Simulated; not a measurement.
# Structure search for ZnIn2O4

Computed with DFT PBE, scalar-relativistic, plane waves, PAW. All cells share a 420 eV cutoff and Γ-centred k meshes spaced at most about 0.3 Å⁻¹ (2π included). No spin polarisation.

The zero of energy is the elements' standard structures at the same level (O₂ as a molecule); no fitted shifts are applied.

All energies are static (0 K, no zero-point motion). The comparison covers the computed candidates alone. Kohn–Sham gaps at this level usually fall short of measured ones.

Invented guesses and database cells were relaxed alike, and ends that match in structure were merged. ΔE counts from the first row. Coordination counts O atoms around In and Zn (those within 1.25 times the shortest such distance or 1.15 times the sum of covalent radii, 1.27 where that leaves under three; a slash parts the counts of unlike sites). The ends were matched against large subsets of the Crystallography Open Database and the Materials Project, so a missing match doesn't prove that a structure is unreported.

```tsv
#	reached from	type and space group	atoms	Å³/atom	coordination	ΔE (meV/atom)	gap on mesh (eV)	in databases
1	a Materials Project cell	spinel, Fd-3m (No. 227)	14	13.2	Zn 4, In 6	0	1.19	Materials Project
2	a cell proposed by chemical analogy	Imma (No. 74)	14	13.1	Zn 6, In 4/6	34	0.32	no match
3	a cell proposed by chemical analogy	R3m (No. 160)	7	13.6	Zn 4, In 5/6	48	0.52	no match
4	MgIn2Te4 type (Cm), changed on relaxing	I-42m (No. 121)	7	16.5	Zn 4, In 4	156	0.86	no match
```

The lowest: Space group Fd-3m (No. 227), cubic, a = 9.043 Å. Zn has 4 O at 2.05 Å; In is surrounded by 6 O at 2.21 Å; around O lie 1 Zn at 2.05 Å and 3 In at 2.21 Å. Its energy over the elements is −1.488 eV/atom. A negative formation energy is needed for stability but isn't enough: competing phases decide. Materials Project cells can be hypothetical, and an observed structure of this formula, if there is one, may be missing.

```
CELL_PARAMETERS angstrom
0.00000 4.52163 4.52163
4.52163 0.00000 4.52163
4.52163 4.52163 0.00000
ATOMIC_POSITIONS crystal
Zn 0.50000 0.50000 0.50000
Zn 0.75000 0.75000 0.75000
In 0.12500 0.12500 0.12500
In 0.12500 0.62500 0.12500
In 0.62500 0.12500 0.12500
In 0.12500 0.12500 0.62500
O 0.89329 0.36890 0.36890
O 0.36890 0.36890 0.89329
O 0.36890 0.89329 0.36890
O 0.36890 0.36890 0.36890
O 0.88110 0.35671 0.88110
O 0.88110 0.88110 0.35671
O 0.88110 0.88110 0.88110
O 0.35671 0.88110 0.88110
```

The second: Space group Imma (No. 74), orthorhombic, a = 6.330 Å, b = 6.460 Å, c = 8.994 Å. Zn is surrounded by 6 O at 2.16–2.17 Å; In on a site of symmetry mm2 is surrounded by 4 O at 2.10 Å; In on a site of symmetry 2/m is surrounded by 6 O at 2.18–2.20 Å; O on its first site is surrounded by 3 In at 2.10–2.20 Å and 1 Zn at 2.17 Å; 1 more site not described. Counting O atoms around In and Zn, the first has Zn 4, In 6 and the second has Zn 6, In 4/6. Cells relaxed within their symmetry can be saddle points.

```cif
data_structure
_symmetry_space_group_name_H-M 'Imma'
_symmetry_Int_Tables_number 74
_cell_length_a 6.3303
_cell_length_b 6.4597
_cell_length_c 8.9941
_cell_angle_alpha 90.000
_cell_angle_beta 90.000
_cell_angle_gamma 90.000
_cell_volume 367.79
loop_
_atom_site_label
_atom_site_type_symbol
_atom_site_symmetry_multiplicity
_atom_site_Wyckoff_symbol
_atom_site_fract_x
_atom_site_fract_y
_atom_site_fract_z
_atom_site_occupancy
Zn1 Zn 4 c 0.25000 0.25000 0.25000 1
In1 In 4 e 0.00000 0.25000 0.63121 1
In2 In 4 a 0.50000 0.00000 0.50000 1
O1 O 8 i 0.73473 0.25000 0.49078 1
O2 O 8 h 0.50000 0.02285 0.25816 1
```

Some types were kept out of the candidates beforehand, so the set may lack a known form.
